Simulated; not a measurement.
Crystal: Br, diamond type, 2 atoms in the cell.

The calculation used a development build, r²SCAN, all-electron LAPW, point nucleus.

k-mesh 9×9×9 Γ-centred; Fermi–Dirac smearing of 0.1 eV; no spin polarisation.

| V (Å³/atom) | a (Å) | E − E(min) (meV/atom) | P (GPa) |
| --- | --- | --- | --- |
| 39.632 | 6.8188 | 12.22 | 1.41 |
| 40.924 | 6.8922 | 3.66 | 0.74 |
| 42.216 | 6.9640 | 0.00 | 0.19 |
| 43.509 | 7.0343 | 0.41 | -0.27 |
| 44.801 | 7.1033 | 4.20 | -0.65 |

Question: Fit a third-order Birch–Murnaghan equation of state to the energies.

Answer: V₀ = 42.710 Å³/atom (a₀ = 6.991 Å), B₀ = 15.5 GPa, B₀′ = 5.15.

This cubic structure is a model: it isn't the usual form of the substance at ambient conditions, and such phases are metastable or hypothetical. Spin polarisation is left out, and a magnetic state may lie lower.
